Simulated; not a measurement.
## Notes on CdSbSe2Br

```
Sb Cd Br Se
1.0
     0.00415    4.04828   -0.00441
     6.67755   -2.01731   -0.01200
     0.21446    0.01105   -9.94829
Sb Cd Br Se
2 2 2 4
Direct
  0.27370 0.59102 0.32717
  0.69151 0.40330 0.69478
  0.01989 0.98128 0.99698
  0.02600 0.00488 0.51051
  0.35522 0.70930 0.90453
  0.66348 0.27723 0.07972
  0.33574 0.68667 0.55458
  0.62881 0.31066 0.44528
  0.88749 0.82495 0.25326
  0.09623 0.17565 0.73984
```

The numbers come from plane-wave PAW DFT: RPBE, no spin polarisation, 420 eV, 5×3×2 (shifted by 0, 0.5, 0.5 steps) k points, fermi-dirac occupations (width 0.1 eV). Nothing was relaxed.

What is the character of the valence top and the conduction bottom?

Within 0.7 eV of the edges, the states project mainly on Se p (67 %) below the gap and on Sb p (52 %) and Se p (17 %) above it.

Is the cell too large or too small?

The pressure is 7.5 GPa (compression positive), so with the atoms held at these fractions the cell would first expand; the forces are large, so a full relaxation may end otherwise. The principal stresses 6.1, 7.6, 9.0 GPa differ, so its shape would change too.

What do density and ELF say about some of the short contacts?

Sb–Se at 2.37 Å: least valence density 0.71 e/Å³ and ELF 0.57 there. Cd–Se at 2.58 Å: least valence density 0.42 e/Å³ and ELF 0.27 there. Cd–Br at 2.80 Å: least valence density 0.27 e/Å³ and ELF 0.21 there. These are pseudo-fields; inside the PAW spheres they differ from the all-electron ones.

Which element gives electrons and which takes them?

Bader charges in e: Cd +0.80 to +0.95, Sb +1.07, Se -0.73 to -0.65, Br -0.58. In the mean Sb gives up most and Se takes most.

What is the band gap?

The gap on the k mesh is 0.88 eV; the mesh may miss the band edges, so the true gap of this level can be smaller.

Origin: a cell with some sites substituted, so it need not be a known compound. Caveats: an odd or shifted mesh can miss the band edges, so this level's true gap may be smaller; no spin-orbit coupling, which can shift this gap by tenths of an eV; atoms or cell far from equilibrium; forces of this functional can be a tenth off on these datasets.

The run behind this (10 atoms in its input) took 2.1 min on 2 threads (processor not recorded). The program was a development build.
